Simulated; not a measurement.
Level of theory: DFT PBE, scalar-relativistic, plane waves, PAW. All cells share a 420 eV cutoff and Γ-centred k meshes spaced at most about 0.3 Å⁻¹ (2π included). No spin polarisation.

Each guess is relaxed in cell and atoms at zero pressure, on a coarse mesh first where it starts far from rest and then on a converged one. The steps can't lower the symmetry of the start, but it can rise. Energies are static (0 K, no zero-point motion).

Two unrelaxed guesses for CdF2:

Guess 1.

```yaml
crystal:
  lattice:
    - [1.84455, 1.06495, 3.30802]
    - [-1.84455, 1.06495, 3.30802]
    - [0.00000, -2.12990, 3.30802]
  atoms:
    - { symbol: Cd, position: [0.00000, 0.00000, 0.00000] }
    - { symbol: F, position: [0.17071, 0.17071, 0.17071] }
    - { symbol: F, position: [0.82929, 0.82929, 0.82929] }
```

Guess 2.

```yaml
crystal:
  lattice:
    - [4.08364, 0.00000, 0.00000]
    - [0.00000, 4.08364, 0.00000]
    - [0.00000, 0.00000, 5.77514]
  atoms:
    - { symbol: Cd, position: [0.00000, 0.00000, 0.00000] }
    - { symbol: F, position: [0.50000, 0.00000, 0.25000] }
    - { symbol: F, position: [0.00000, 0.50000, 0.75000] }
```

Question: Which guess leads to the lower structure, and by how much?

Answer: Guess 1 ends lower, by 167 meV/atom. Guess 1: R-3m at 13.0 Å³/atom → Fm-3m (fluorite type) at 13.7 Å³/atom; Guess 2: P-4m2 at 32.1 Å³/atom → P-4m2 at 15.7 Å³/atom. Counting F atoms around Cd (those within 1.25 times the shortest such distance or 1.15 times the sum of covalent radii, 1.27 where that leaves under three; the shortest distance is added where it exceeds 1.18 times the sum of covalent radii), the end of guess 1 has Cd 8 from 2.4 Å and the end of guess 2 has Cd 4. End of guess 1. Conventional cell: a = 5.481 Å. Cd has 8 F at 2.37 Å; F is surrounded by 4 Cd at 2.37 Å and 6 F at 2.74 Å. End of guess 2. Conventional cell: a = 3.781 Å, c = 3.296 Å. Cd has 4 F at 2.18 Å; F is surrounded by 2 Cd at 2.18 Å.

Cells without such a test can be saddle points. Shaken at random and relaxed again, the end of guess 2 falls into the end of guess 1, 167 meV/atom lower, so it is a saddle point or a shallow minimum.
